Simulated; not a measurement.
**Structures of Y3Ni: which is lowest?**

Plane-wave DFT with scalar-relativistic PAW potentials, cutoff 420 eV, Γ-centred meshes chosen by cell and gap, Gaussian smearing with energies taken to zero width. Every cell was relaxed (cell and atoms) in a run of its own, within the symmetry of its start. Functional: PBE.

Relaxed structures (starts from databases or built by putting these elements on another compound's sites):
A. Fm-3m, 4 atoms in the computed cell, a = 7.399 Å; sites (symmetry × multiplicity) Y -43m × 8 + m-3m × 4, Ni m-3m × 4; start: built
B. P6/mmm, 4 atoms in the computed cell, a = 5.288 Å, c = 4.859 Å; sites (symmetry × multiplicity) Y -6m2 × 2 + 6/mmm × 1, Ni 6/mmm × 1; start: built
C. Pm-3m, 4 atoms in the computed cell, a = 4.662 Å; sites (symmetry × multiplicity) Y 4/mm.m × 3, Ni m-3m × 1; start: built

**Question.** Rank them by energy. Could pressure change the order?

**Answer.**
| structure | group | E − E(lowest) (meV/atom) | V (Å³/atom) | gap on mesh (eV) |
| --- | --- | --- | --- | --- |
| B | P6/mmm | 0.0 | 29.41 | 0.00 |
| C | Pm-3m | 29.2 | 25.33 | 0.00 |
| A | Fm-3m | 105 | 25.32 | 0.00 |

B is lowest, 29 meV/atom under C. C is denser by 4.08 Å³/atom, so pressure favours it: ΔE/ΔV, with ΔE in eV and 1 eV/Å³ = 160.2 GPa, gives about 1.1 GPa for equal enthalpy if both cells were rigid, a rough figure since the two compress differently. Other structures may lie lower than all of these, and vibrations aren't counted.

Spin polarisation was left out, and a magnetic state may lie lower.

Time and hardware: 3 timed runs behind this (PBE cell relaxation; inputs of 4 atoms) needed 18 to 42 s of wall time each, on one thread of Intel Xeon 6975P-C (Granite Rapids) or Intel Xeon Platinum 8581C (Emerald Rapids). Launch command: `dft run input.yaml --threads 1 --pin off --max-ram 2560MiB --backend cpu --events-out ev --progress --plain --runs-dir out`. The hosts were shared, and the program was a development build.
